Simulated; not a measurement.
Level of theory: DFT PBE, scalar-relativistic, plane waves, PAW. All cells share a 420 eV cutoff and Γ-centred k meshes spaced about 0.3 Å⁻¹ or finer (0.25 for metals, 2π included). Collinear spin in cells that started with moments and kept them past the coarse steps, no spin elsewhere.

These are static total energies at zero pressure. All come from trial cells, and lower structures may exist.

Question: Which of these relaxed structures of Sc₆As is the lowest in energy?
A. Space group P-3m1 (No. 164), trigonal, a = 3.479 Å, c = 16.338 Å. Around Sc on its first site lie 6 Sc at 3.21–3.22 Å and 6 Sc at 3.48 Å; around Sc on its second site lie 3 As at 2.63 Å and 9 Sc at 3.37–3.48 Å; Sc on its third site is surrounded by 12 Sc at 3.21–3.48 Å; around As lie 6 Sc at 2.63 Å.
B. Space group P-31m (No. 162), trigonal, a = 5.976 Å, c = 5.590 Å. Sc has 1 As at 2.61 Å and 12 Sc at 3.16–3.78 Å; around As lie 6 Sc at 2.61 Å.
C. Space group P6/mmm (No. 191), hexagonal, a = 5.967 Å, c = 5.406 Å. Sc on a site of symmetry -6m2 has 6 Sc at 3.21 Å and 6 Sc at 3.44 Å; Sc on a site of symmetry mmm is surrounded by 2 As at 2.98 Å, 4 Sc at 2.98 Å and 4 Sc at 3.21 Å; Sc on a site of symmetry 6/mmm is surrounded by 2 As at 2.70 Å and 6 Sc at 3.44 Å; As is surrounded by 2 Sc at 2.70 Å and 6 Sc at 2.98 Å.
D. Space group I4/mcm (No. 140), tetragonal, a = 11.126 Å, c = 5.289 Å. Sc on a site of symmetry m2m is surrounded by 2 Sc at 3.10 Å and 11 Sc at 3.38–3.58 Å; Sc on a site of symmetry m has 2 As at 2.82 Å, 4 Sc at 3.10–3.17 Å and 7 Sc at 3.38–3.52 Å; As has 2 As at 2.64 Å and 8 Sc at 2.82 Å.

Answer: D. It has space group I4/mcm (No. 140); the next, A, with space group P-3m1 (No. 164), lies 22 meV/atom higher. Largest moments: D no spin, A 0.2 μB, B no spin, C no spin. Counting Sc atoms around As (those within 1.25 times the shortest such distance or 1.15 times the sum of covalent radii), the lowest has As 8 and the next has As 6.

A magnetic state wasn't ruled out in cells without spin, among them I4/mcm, P6/mmm. The magnetic state reached may not be the lowest. With atoms moved at random, I4/mcm came back. Without a clear test, and held by symmetry: P-3m1, P-31m and P6/mmm. Some types were kept out of the candidates beforehand, so the set may lack a known form.

Timing: 8 of the runs behind this (PBE cell relaxation; inputs of 7 to 14 atoms) took 25 s to 11 min of wall time each (median 84 s), on one thread of Intel Xeon at 2.7 GHz. Launch command: `dft run input.yaml --threads 1 --pin off --max-ram 2560MiB --backend cpu --events-out ev --progress --plain --runs-dir out`. The hosts were shared, and the program was a development build.
